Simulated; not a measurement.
Elements on the sites of an ideal rock salt lattice, at a guessed lattice constant:

```yaml
crystal:
  lattice:
    - [-5.58932, 5.58932, 0.00000]
    - [-5.58932, 0.00000, 5.58932]
    - [0.00000, 5.58932, 5.58932]
  atoms:
    - { symbol: Li, position: [0.00000, 0.00000, 0.00000] }
    - { symbol: Li, position: [0.50000, 0.00000, 0.00000] }
    - { symbol: Li, position: [0.50000, 0.00000, 0.50000] }
    - { symbol: Li, position: [0.00000, 0.50000, 0.50000] }
    - { symbol: Li, position: [0.50000, 0.50000, 0.50000] }
    - { symbol: K, position: [0.00000, 0.50000, 0.00000] }
    - { symbol: K, position: [0.00000, 0.00000, 0.50000] }
    - { symbol: K, position: [0.50000, 0.50000, 0.00000] }
    - { symbol: I, position: [0.75000, 0.75000, 0.75000] }
    - { symbol: I, position: [0.25000, 0.75000, 0.75000] }
    - { symbol: I, position: [0.75000, 0.25000, 0.75000] }
    - { symbol: I, position: [0.75000, 0.75000, 0.25000] }
    - { symbol: I, position: [0.25000, 0.25000, 0.75000] }
    - { symbol: I, position: [0.25000, 0.75000, 0.25000] }
    - { symbol: I, position: [0.75000, 0.25000, 0.25000] }
    - { symbol: I, position: [0.25000, 0.25000, 0.25000] }
```

Cell and atoms were relaxed without symmetry on coarser meshes and computed once more. The calculation used DFT PBE, scalar-relativistic, plane waves, PAW.

Plane waves to 420 eV, a k mesh through Γ of 3×3×3 on the computed 16-atom cell and Gaussian smearing (0.02 eV); no spin polarisation.

The relaxation ran on 2×2×2 (shifted) k points with a smearing of 0.1 eV, from sites shaken by 0.02 Å.

Question: What does the relaxation give?

Answer: A volume of 39.83 Å³/atom and a gap on the mesh of 3.75 eV. It lies 1.29 eV/atom below the elements' standard states (static lattices, no corrections for gases). The atoms leave their sites by 1.06 Å (root mean square) and 1.82 Å at most, and the cell stretches by up to 11.8 % at fixed volume, so the lattice hasn't survived.

```xyz
16
Lattice="-6.7839 6.2223 -0.5402 -7.1481 -0.9044 6.3531 0.6931 6.3752 6.1418" Properties=species:S:1:pos:R:3 pbc="T T T"
Li   -7.0501    5.9497   11.3885
Li  -10.4206    9.1487   11.2568
Li   -3.7993    5.5418    4.2651
Li  -10.5791    7.9417    5.9242
Li   -7.2953    4.8526    6.2155
K   -10.0207    5.8186    2.3750
K    -6.3593    9.2704    2.6026
K    -5.9698    9.0748    8.6853
I    -9.7782    8.7784    8.4920
I    -6.2360    5.6433    8.6832
I    -5.9028   10.6850    5.6533
I    -9.9774    5.1830    5.9573
I    -2.5680    7.4025    5.7912
I    -6.5851    2.0313    6.0684
I    -6.4041    5.9650    3.8091
I    -3.0355    2.9552    4.0218
```

Spin-orbit coupling is left out, which matters for the bands of heavy elements. An odd mesh misses points on the zone edge, so a gap read on it can be too wide.

Cost: 2 runs of about 19 core-minutes in all (earlier runs that led there not counted), on Arm Neoverse V1 (shared hosts).